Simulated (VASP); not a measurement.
# LuH3 (Fm-3m) in VASP: further runs

Aim: see how the results for LuH3 move with the level of theory and the settings. Levels: r2SCAN, PBE. Tasks: relaxation of cell and atoms.

Everything below comes from runs of VASP 6.6.1. Logs are shortened: lines on timing, memory, paths and dates and some standing lists are left out, and cuts for length are marked.

## Step 1: The structure

It takes space group Fm-3m (No. 225, cubic). The conventional cell has a = 5.011 Å, b = 5.011 Å, c = 5.011 Å, α = 90.00°, β = 90.00°, γ = 90.00°. Lu (site symmetry m-3m) is surrounded by 8 H at 2.17 Å. Around H (site symmetry -43m) lie 4 Lu at 2.17 Å and 4 H at 2.17 Å. H (site symmetry m-3m) has 8 H at 2.17 Å as nearest neighbours.

The cell was built by a generator and needn't be a form met in nature.

## Step 2: Relaxation of cell and atoms, r2SCAN

INCAR reads:

```
  PREC = Accurate
  ENCUT = 600
  EDIFF = 1E-6
  ISMEAR = 0
  SIGMA = 0.03
  LREAL = F
  LASPH = T
  NELM = 80
  ALGO = Normal
  ISIF = 3
  LWAVE = F
  LCHARG = F
  METAGGA = R2SCAN
  LMIXTAU = T
  IBRION = 2
  NSW = 90
  EDIFFG = -0.01
```

KPOINTS reads:

```
regular mesh
0
Gamma
  10 10 10
```

POSCAR reads:

```
LuH3
1.0
    0.0000000000      2.5055890500      2.5055890500
    2.5055890500      0.0000000000      2.5055890500
    2.5055890500      2.5055890500      0.0000000000
Lu H
1 3
Direct
    0.0000000000      0.0000000000      0.0000000000
    0.7500000000      0.7500000000      0.7500000000
    0.2500000000      0.2500000000      0.2500000000
    0.5000000000      0.5000000000      0.5000000000
```

Potentials or basis: VASP PAW PBE potentials, release 64 (Lu, H).

The run is started by

```
> cat potpaw_PBE.64/Lu/POTCAR potpaw_PBE.64/H/POTCAR > POTCAR
> mpirun -np 1 vasp_std > vasp.out
```

OUTCAR:

```text
PREC = Accurate
   ENCUT = 600
   EDIFF = 1E-6
   ISMEAR = 0
   LREAL = F
   LASPH = T
   NELM = 80
   ISIF = 3
   METAGGA = R2SCAN
   IBRION = 2
   NSW = 90
   EDIFFG = -0.01

 ion  position               nearest neighbor table
   1  0.000  0.000  0.000-   2 2.17   2 2.17   2 2.17   2 2.17   3 2.17   3 2.17   3 2.17   3 2.17

   2  0.750  0.750  0.750-   1 2.17   1 2.17   1 2.17   1 2.17
   3  0.250  0.250  0.250-   1 2.17   1 2.17   1 2.17   1 2.17
   4  0.500  0.500  0.500-

  LATTYP: Found a face centered cubic cell.
 ALAT       =     5.0111781000

  Lattice vectors:

 A1 = (   0.0000000000,   2.5055890500,   2.5055890500)
 A2 = (   2.5055890500,   0.0000000000,   2.5055890500)
 A3 = (   2.5055890500,   2.5055890500,   0.0000000000)

Analysis of symmetry for initial positions (statically):
=====================================================================
 Subroutine PRICEL returns:
 Original cell was already a primitive cell.

 Routine SETGRP: Setting up the symmetry group for a
 face centered cubic supercell.

 Subroutine GETGRP returns: Found 48 space group operations
 (whereof 48 operations were pure point group operations)
 out of a pool of 48 trial point group operations.

The static configuration has the point symmetry O_h .

Analysis of symmetry for dynamics (positions and initial velocities):
=====================================================================
 Subroutine PRICEL returns:
 Original cell was already a primitive cell.

 Routine SETGRP: Setting up the symmetry group for a
 face centered cubic supercell.

 Subroutine GETGRP returns: Found 48 space group operations
 (whereof 48 operations were pure point group operations)
 out of a pool of 48 trial point group operations.

The dynamic configuration has the point symmetry O_h .

 Subroutine INISYM returns: Found 48 space group operations
 (whereof 48 operations are pure point group operations),
 and found     1 'primitive' translations

----------------------------------------------------------------------------------------

                                     Primitive cell

  volume of cell :      31.4601

  direct lattice vectors                    reciprocal lattice vectors
     0.000000000  2.505589050  2.505589050    -0.199553873  0.199553873  0.199553873
     2.505589050  0.000000000  2.505589050     0.199553873 -0.199553873  0.199553873
     2.505589050  2.505589050  0.000000000     0.199553873  0.199553873 -0.199553873

  length of vectors
     3.543438016  3.543438016  3.543438016     0.345637448  0.345637448  0.345637448

  position of ions in fractional coordinates (direct lattice)
     0.000000000  0.000000000  0.000000000
     0.750000000  0.750000000  0.750000000
     0.250000000  0.250000000  0.250000000
     0.500000000  0.500000000  0.500000000

  ion indices of the primitive-cell ions
   primitive index   ion index
                 1           1
                 2           2
                 3           3
                 4           4

----------------------------------------------------------------------------------------

 KPOINTS: regular mesh

Automatic generation of k-mesh.
 Grid dimensions read from file:
 generate k-points for:   10   10   10

 Generating k-lattice:

  Cartesian coordinates                     Fractional coordinates (reciprocal lattice)
    -0.019955387  0.019955387  0.019955387     0.100000000  0.000000000  0.000000000
     0.019955387 -0.019955387  0.019955387     0.000000000  0.100000000  0.000000000
     0.019955387  0.019955387 -0.019955387     0.000000000  0.000000000  0.100000000

  Length of vectors
     0.034563745  0.034563745  0.034563745

  Shift w.r.t. Gamma in fractional coordinates (k-lattice)
     0.000000000  0.000000000  0.000000000

 Subroutine IBZKPT returns following result:
 ===========================================

 Found     47 irreducible k-points:

 Following reciprocal coordinates:
            Coordinates               Weight
  0.000000  0.000000  0.000000      1.000000
  0.100000  0.000000  0.000000      8.000000
  0.200000  0.000000  0.000000      8.000000
  0.300000  0.000000  0.000000      8.000000
  0.400000  0.000000  0.000000      8.000000
  0.500000  0.000000  0.000000      4.000000
[... 16 lines left out ...]
  0.300000  0.300000  0.000000      6.000000
  0.400000  0.300000  0.000000     24.000000
 [... further k-points ...]
   k-points           NKPTS =     47   k-points in BZ     NKDIM =     47   number of bands    NBANDS=     18
   number of dos      NEDOS =    301   number of ions     NIONS =      4
   total plane-waves  NPLWV =  21952
   dimension x,y,z NGX =    28 NGY =   28 NGZ =   28
   dimension x,y,z NGXF=    56 NGYF=   56 NGZF=   56
   ions per type =               1   3
   NGX,Y,Z   is equivalent  to a cutoff of  13.14, 13.14, 13.14 a.u.
   NGXF,Y,Z  is equivalent  to a cutoff of  26.27, 26.27, 26.27 a.u.
 SYSTEM =  unknown system
[... 58 lines left out ...]

  energy without entropy =      -50.71071251  energy(sigma->0) =      -50.71086771

------------------------ aborting loop because EDIFF is reached ----------------------------------------

  FORCE on cell =-STRESS in cart. coord.  units (eV):
  Direction    XX          YY          ZZ          XY          YZ          ZX
  --------------------------------------------------------------------------------------
  -------------------------------------------------------------------------------------
  Total       -0.1777280     -0.1777280     -0.1777280     -0.0000000     -0.0000000     -0.0000000
  in kB       -9.0512134     -9.0512134     -9.0512134     -0.0000000     -0.0000000     -0.0000000
  external PRESSURE =      -9.0512134 kB  Pullay stress =       0.0000000 kB

 VOLUME and BASIS-vectors are now :
 -----------------------------------------------------------------------------
  energy-cutoff  :      600.00
  volume of cell :       31.46
      direct lattice vectors                 reciprocal lattice vectors
     0.000000000  2.505589050  2.505589050    -0.199553873  0.199553873  0.199553873
     2.505589050  0.000000000  2.505589050     0.199553873 -0.199553873  0.199553873
     2.505589050  2.505589050  0.000000000     0.199553873  0.199553873 -0.199553873
[... 39 lines left out ...]
 POSITION                                       TOTAL-FORCE (eV/Angst)
 -----------------------------------------------------------------------------------
      0.00000      0.00000      0.00000        -0.000000     -0.000000     -0.000000
      3.75033      3.75033      3.75033         0.000000      0.000000      0.000000
      1.25011      1.25011      1.25011        -0.000000      0.000000     -0.000000
      2.50022      2.50022      2.50022        -0.000000     -0.000000     -0.000000
 -----------------------------------------------------------------------------------
    total drift:                               -0.000000     -0.000000      0.000000

  FREE ENERGIE OF THE ION-ELECTRON SYSTEM (eV)
  ---------------------------------------------------
  free  energy   TOTEN  =       -50.7116089379 eV

  energy  without entropy=      -50.7113188791  energy(sigma->0) =      -50.71146391

--------------------------------------- Ionic step        3  -------------------------------------------

 number of electron      27.9999999 magnetization

 Free energy of the ion-electron system (eV)
  ---------------------------------------------------
  ext. energy  EPLUGINS =         0.00000000
  ---------------------------------------------------
  free energy    TOTEN  =       -50.71143268 eV

  energy without entropy =      -50.71115537  energy(sigma->0) =      -50.71129402

 E-fermi :   4.6894     XC(G=0): -12.4686

 val. band max:        4.5764366899   @ k =   0.5000   0.0000   0.0000
 cond. band min:       4.6929686455   @ k =   0.4000   0.0000   0.0000
 fundamental gap:      0.1165319556
 Fermi energy:         4.6894183385

 k-point     1 :       0.0000    0.0000    0.0000
  band No.  band energies     occupation
      1     -54.7850      2.00000
      2     -24.6280      2.00000
      3     -24.6280      2.00000
      4     -24.6280      2.00000
      5      -7.7469      2.00000
      6      -2.3656      2.00000
[... 10 lines left out ...]
     17       5.3994      0.00000
     18       7.7150      0.00000
[... 463 lines left out ...]
 k-point    24 :       0.4000    0.3000    0.0000
  band No.  band energies     occupation
      1     -54.7579      2.00000
      2     -25.0083      2.00000
      3     -24.7648      2.00000
      4     -24.7480      2.00000
      5      -4.3354      2.00000
      6      -2.4606      2.00000
[... 10 lines left out ...]
     17       9.2099      0.00000
     18       9.6070      0.00000

 [... further k-points ...]

------------------------ aborting loop because EDIFF is reached ----------------------------------------

  FORCE on cell =-STRESS in cart. coord.  units (eV):
  Direction    XX          YY          ZZ          XY          YZ          ZX
  --------------------------------------------------------------------------------------
  -------------------------------------------------------------------------------------
  Total        0.0334955      0.0334955      0.0334955      0.0000000      0.0000000      0.0000000
  in kB        1.7257444      1.7257444      1.7257444      0.0000000      0.0000000      0.0000000
  external PRESSURE =       1.7257444 kB  Pullay stress =       0.0000000 kB

 VOLUME and BASIS-vectors are now :
 -----------------------------------------------------------------------------
  energy-cutoff  :      600.00
  volume of cell :       31.10
      direct lattice vectors                 reciprocal lattice vectors
     0.000000000  2.495917544  2.495917544    -0.200327131  0.200327131  0.200327131
     2.495917544  0.000000000  2.495917544     0.200327131 -0.200327131  0.200327131
     2.495917544  2.495917544 -0.000000000     0.200327131  0.200327131 -0.200327131

 POSITION                                       TOTAL-FORCE (eV/Angst)
 -----------------------------------------------------------------------------------
      0.00000      0.00000      0.00000         0.000000      0.000000      0.000000
      3.74388      3.74388      3.74388         0.000000      0.000000      0.000000
      1.24796      1.24796      1.24796        -0.000000     -0.000000     -0.000000
      2.49592      2.49592      2.49592         0.000000      0.000000      0.000000
 -----------------------------------------------------------------------------------
    total drift:                               -0.000000     -0.000000      0.000000

  FREE ENERGIE OF THE ION-ELECTRON SYSTEM (eV)
  ---------------------------------------------------
  free  energy   TOTEN  =       -50.7114326763 eV

  energy  without entropy=      -50.7111553725  energy(sigma->0) =      -50.71129402

 reached required accuracy - stopping structural energy minimisation
```

Run time: 4.3 min. Hardware: 1 thread of Intel Xeon Platinum 8488C (Sapphire Rapids), shared host; peak memory 0.2 GiB.

What came out:

```yaml
Free_energy: -50.7114 eV
Relaxed_volume: 7.77 Å³/atom
Relaxed_cell: a = 3.530 Å, b = 3.530 Å, c = 3.530 Å, α = 60.00°, β = 60.00°, γ = 60.00°
Space_group_after_relaxing_to_0.05_Å: Fm-3m (No. 225)
Energy_gained_by_relaxing: 0.1 meV/atom
Ionic_steps: 3
Pressure_after_relaxing: 0.2 GPa
Band_gap_on_the_k_mesh: none (metal or under the smearing width)
```

Step by step:
| step | energy change (eV) | largest force (eV/Å) | pressure (GPa) | volume (Å³) |
| --- | --- | --- | --- | --- |
| 1 | 0.0000 | 0.0000 | -0.91 | 31.46 |
| 2 | -0.0006 | 0.0000 | -0.41 | 31.26 |
| 3 | -0.0004 | 0.0000 | 0.17 | 31.10 |

Final structure:
```yaml
crystal:
  lattice:
    - [0.00000, 2.49592, 2.49592]
    - [2.49592, 0.00000, 2.49592]
    - [2.49592, 2.49592, 0.00000]
  atoms:
    - { symbol: Lu, position: [0.00000, 0.00000, 0.00000] }
    - { symbol: H, position: [0.75000, 0.75000, 0.75000] }
    - { symbol: H, position: [0.25000, 0.25000, 0.25000] }
    - { symbol: H, position: [0.50000, 0.50000, 0.50000] }
```

Caveat: the PAW data sets were made with another functional, which shifts forces and pressure a little. The run has no spin-orbit coupling, so splittings on Lu are missing.

## Step 3: Relaxation of cell and atoms, r2SCAN

This run uses another cell than the first one, of 7.77 Å³/atom, 0.988 times its volume.

Edit INCAR of step 2 so:

```diff
@@ -2,3 +2,3 @@
   ENCUT = 600
-  EDIFF = 1E-6
+  EDIFF = 1E-7
   ISMEAR = 0
@@ -16,2 +16,2 @@
   NSW = 90
-  EDIFFG = -0.01
+  EDIFFG = -0.005
```

KPOINTS is that of step 2.

POSCAR reads:

```
LuH3                                    
1.0
    0.0000000000      2.4959175440      2.4959175440
    2.4959175440      0.0000000000      2.4959175440
    2.4959175440      2.4959175440     -0.0000000000
  Lu              H             
     1     3
Direct
     0.0000000000000000    0.0000000000000000    0.0000000000000000
     0.7500000000000000    0.7500000000000000    0.7500000000000000
     0.2500000000000000    0.2500000000000000    0.2500000000000000
     0.5000000000000000    0.5000000000000000    0.5000000000000000
```

Potentials or basis: VASP PAW PBE potentials, release 64 (Lu, H).

The run is started by

```
> cat potpaw_PBE.64/Lu/POTCAR potpaw_PBE.64/H/POTCAR > POTCAR
> mpirun -np 1 vasp_std > vasp.out
```

Wall time 3 min (1 thread of Intel Xeon Platinum 8488C (Sapphire Rapids), shared host); peak memory 0.2 GiB.

It converged, with:

- Free energy: -50.7114 eV
- Relaxed volume: 7.78 Å³/atom
- Relaxed cell: a = 3.531 Å, b = 3.531 Å, c = 3.531 Å, α = 60.00°, β = 60.00°, γ = 60.00°
- Space group after relaxing (to 0.05 Å): Fm-3m (No. 225)
- Energy gained by relaxing: 0.0 meV/atom
- Ionic steps: 2
- Pressure after relaxing: 0.0 GPa
- Band gap on the k mesh: none (metal or under the smearing width)

Final structure:
```
Lu H
1.0
     0.00000    2.49704    2.49704
     2.49704    0.00000    2.49704
     2.49704    2.49704    0.00000
Lu H
1 3
Direct
  0.00000 0.00000 0.00000
  0.75000 0.75000 0.75000
  0.25000 0.25000 0.25000
  0.50000 0.50000 0.50000
```

Levels at points of the mesh, in eV from the Fermi level:
```
           k point  band 12  band 13  band 14  band 15  band 16  band 17
(0.00, 0.00, 0.00)    -6.63    -2.32     0.08     0.08     0.08     0.71
(0.50, 0.00, 0.00)    -6.62    -6.57    -1.74    -0.11    -0.11     4.51
(0.50, 0.50, 0.00)    -6.66    -6.66    -5.90     4.75     4.88     4.88
```

Caveat: the PAW data sets were made with another functional, which shifts forces and pressure a little.

## Step 4: Relaxation of cell and atoms, PBE

INCAR reads:

```
ALGO = Normal
EDIFF = 1E-6
EDIFFG = -0.01
ENCUT = 600
GGA = PE
IBRION = 2
ISIF = 3
ISMEAR = 0
LASPH = T
LCHARG = F
LREAL = F
LWAVE = F
NELM = 80
NSW = 90
PREC = Accurate
SIGMA = 0.03
```

KPOINTS reads:

```
k-points
0
Gamma
  10 10 10
```

POSCAR reads:

```
LuH3
1.0
    0.0000000000      2.5055890500      2.5055890500
    2.5055890500      0.0000000000      2.5055890500
    2.5055890500      2.5055890500      0.0000000000
Lu H
1 3
Direct
    0.0000000000      0.0000000000      0.0000000000
    0.7500000000      0.7500000000      0.7500000000
    0.2500000000      0.2500000000      0.2500000000
    0.5000000000      0.5000000000      0.5000000000
```

The run is started by

```
> cat potpaw_PBE.64/Lu/POTCAR potpaw_PBE.64/H/POTCAR > POTCAR
> mpirun -np 1 vasp_std > vasp.out
```

It took 21 s on 1 thread of Intel Xeon Platinum 8488C (Sapphire Rapids), shared host; peak memory 0.19 GiB.

It converged, with:

- Free energy: -16.5634 eV
- Pressure after relaxing: 0.2 GPa
- Band gap on the k mesh: none (metal or under the smearing width)

Final structure:
```
Lu H
1.0
     0.00000    2.50559    2.50559
     2.50559    0.00000    2.50559
     2.50559    2.50559    0.00000
Lu H
1 3
Direct
  0.00000 0.00000 0.00000
  0.75000 0.75000 0.75000
  0.25000 0.25000 0.25000
  0.50000 0.50000 0.50000
```

Levels at points of the mesh, in eV from the Fermi level:
| k point | band 11 | band 12 | band 13 | band 14 | band 15 | band 16 | band 17 | band 18 |
| --- | --- | --- | --- | --- | --- | --- | --- | --- |
| (0.00, 0.00, 0.00) | -6.14 | -6.14 | -1.81 | 0.09 | 0.09 | 0.09 | 0.93 | 2.86 |
| (0.50, 0.00, 0.00) | -6.17 | -6.14 | -6.08 | -1.33 | -0.11 | -0.11 | 4.41 | 4.41 |
| (0.50, 0.50, 0.00) | -6.18 | -6.18 | -6.18 | -5.37 | 4.61 | 4.68 | 4.68 | 4.82 |

Caveat: the relaxation stopped at its first step, so nothing moved. The run has no spin-orbit coupling, so splittings on Lu are missing.

## Step 5: Relaxation of cell and atoms, PBE

Edit INCAR of step 4 so:

```diff
@@ -1,4 +1,4 @@
 ALGO = Normal
-EDIFF = 1E-6
-EDIFFG = -0.01
+EDIFF = 1E-7
+EDIFFG = -0.005
 ENCUT = 600
```

KPOINTS is that of step 4.

POSCAR reads:

```
LuH3                                    
1.0
    0.0000000000      2.5055890500      2.5055890500
    2.5055890500      0.0000000000      2.5055890500
    2.5055890500      2.5055890500      0.0000000000
  Lu              H             
     1     3
Direct
     0.0000000000000000    0.0000000000000000    0.0000000000000000
     0.7500000000000000    0.7500000000000000    0.7500000000000000
     0.2500000000000000    0.2500000000000000    0.2500000000000000
     0.5000000000000000    0.5000000000000000    0.5000000000000000
```

The run is started by

```
> cat potpaw_PBE.64/Lu/POTCAR potpaw_PBE.64/H/POTCAR > POTCAR
> mpirun -np 1 vasp_std > vasp.out
```

Run time: 38 s. Hardware: 1 thread of Intel Xeon Platinum 8488C (Sapphire Rapids), shared host; peak memory 0.19 GiB.

Results (log left out):

| Item | Value |
| --- | --- |
| Free energy | -16.5634 eV |
| Relaxed volume | 7.88 Å³/atom |
| Relaxed cell | a = 3.545 Å, b = 3.545 Å, c = 3.545 Å, α = 60.00°, β = 60.00°, γ = 60.00° |
| Space group after relaxing (to 0.05 Å) | Fm-3m (No. 225) |
| Energy gained by relaxing | 0.0 meV/atom |
| Ionic steps | 2 |
| Pressure after relaxing | 0.1 GPa |
| Band gap on the k mesh | none (metal or under the smearing width) |

Final structure:
```
CELL_PARAMETERS angstrom
0.00000 2.50691 2.50691
2.50691 0.00000 2.50691
2.50691 2.50691 0.00000
ATOMIC_POSITIONS crystal
Lu 0.00000 0.00000 0.00000
H 0.75000 0.75000 0.75000
H 0.25000 0.25000 0.25000
H 0.50000 0.50000 0.50000
```

Levels at points of the mesh, in eV from the Fermi level:
```tsv
k point	band 12	band 13	band 14	band 15	band 16	band 17
(0.00, 0.00, 0.00)	-6.15	-1.82	0.08	0.08	0.08	0.93
(0.50, 0.00, 0.00)	-6.15	-6.08	-1.33	-0.11	-0.11	4.40
(0.50, 0.50, 0.00)	-6.18	-6.18	-5.37	4.60	4.67	4.67
```
